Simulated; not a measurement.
Method: DFT PBE, scalar-relativistic, plane waves, PAW. Settings: cutoff 420 eV, Γ-centred meshes spaced at most about 0.3 Å⁻¹, and about 0.25 Å⁻¹ or finer for metals (2π included), Gaussian smearing. No spin polarisation.

Each guess is relaxed in cell and atoms at zero pressure, on a coarse mesh first where it starts far from rest and then on a converged one. The steps can't lower the symmetry of the start, but it can rise. Energies are static (0 K, no zero-point motion).

Two unrelaxed guesses for Hg2O:

A.

```
CELL_PARAMETERS angstrom
-1.76456 1.76456 4.28255
1.76456 -1.76456 4.28255
1.76456 1.76456 -4.28255
ATOMIC_POSITIONS crystal
Hg 0.33499 0.33499 0.00000
Hg 0.66501 0.66501 0.00000
O 0.00000 0.00000 0.00000
```

B.

```
CELL_PARAMETERS angstrom
3.40561 0.00000 0.00000
0.00000 3.40561 0.00000
0.00000 0.00000 4.81626
ATOMIC_POSITIONS crystal
Hg 0.50000 0.00000 0.75000
Hg 0.00000 0.50000 0.25000
O 0.00000 0.00000 0.00000
```

Question: Where do they end, and which end is lower?

Answer: B ends lower, by 265 meV/atom. A: I4/mmm at 17.8 Å³/atom → I4/mmm at 17.0 Å³/atom; B: P-4m2 at 18.6 Å³/atom → P-4m2 at 19.4 Å³/atom. Counting O atoms around Hg (those within 1.25 times the shortest such distance or 1.15 times the sum of covalent radii; the shortest distance is added where it is long for a bond), the end of A has Hg 4 from 2.7 Å and the end of B has Hg 2. End of A. Conventional cell: a = 3.090 Å, c = 10.674 Å. Hg has 4 O at 2.65 Å and 9 Hg at 3.00–3.20 Å; O is surrounded by 8 Hg at 2.65 Å and 4 O at 3.09 Å. End of B. Conventional cell: a = 3.467 Å, c = 4.832 Å. Hg has 2 O at 2.30 Å; around O lie 4 Hg at 2.30 Å.

Ends held by symmetry can be saddle points. Neither end is the lowest form computed: that has space group C2 (No. 5) and lies 80 meV/atom below the better end. These runs have no spin–orbit coupling, which can matter for Hg. Some types were kept out of the candidates beforehand, so the set may lack a known form.
